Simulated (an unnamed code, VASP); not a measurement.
Two plane-wave programs on MoS2

```xyz
3
Lattice="3.2341 0.0000 0.0000 -1.6171 2.8008 0.0000 0.0000 0.0000 25.9200" Properties=species:S:1:pos:R:3 pbc="T T T"
S     1.6171    0.9336    7.7143
S     1.6171    0.9336   10.7875
Mo    0.0000    1.8672    9.2510
```

Alike in both runs: task single point; functional r2SCAN; dispersion rVV10; k mesh 12 × 12 × 1; occupations gaussian, width 0.04 eV; no spin polarisation.

|  | VASP | unnamed code |
| --- | --- | --- |
| version | VASP 6.6.1 | unnamed code |
| potentials or method | VASP PAW PBE potentials, release 64 (S, Mo_sv) | scalar-relativistic, plane waves, PAW |
| plane-wave cutoff (eV) | 520 | 500 |
| valence electrons in the cell | 26 | 26 |

The unnamed code gave:

* gap on the k mesh at the Fermi level (eV): 1.31
* least direct gap on the mesh (eV): 1.59
* rms of the force components (eV/Å): 0.002

Q: What did VASP give for the same quantities?

A: gap on the k mesh at the Fermi level (eV): 1.32; least direct gap on the mesh (eV): 1.60; rms of the force components (eV/Å): 0.004.

The functional is the same, so the differences come from potentials, cutoffs and numerics. The unnamed code warned: «xc_potential_rough_in_thin_density».

Caveats: the PAW data sets were made with another functional, which shifts forces and pressure a little (VASP). r2SCAN opens gaps a little over a GGA but as a rule still falls short of measured ones.

Cost of the runs:

- unnamed code: 32 s of wall time on 2 threads of an Intel Xeon Platinum 8259CL (Skylake/Cascade Lake), started by `dft run input.yaml --threads 2 --pin off --max-ram 5120MiB --backend cpu --events-out ev --progress --plain --runs-dir out`.

Each time is that of a single run on a shared host, so it is rough. A time includes anything else that the run computed. The unnamed code was a development build.
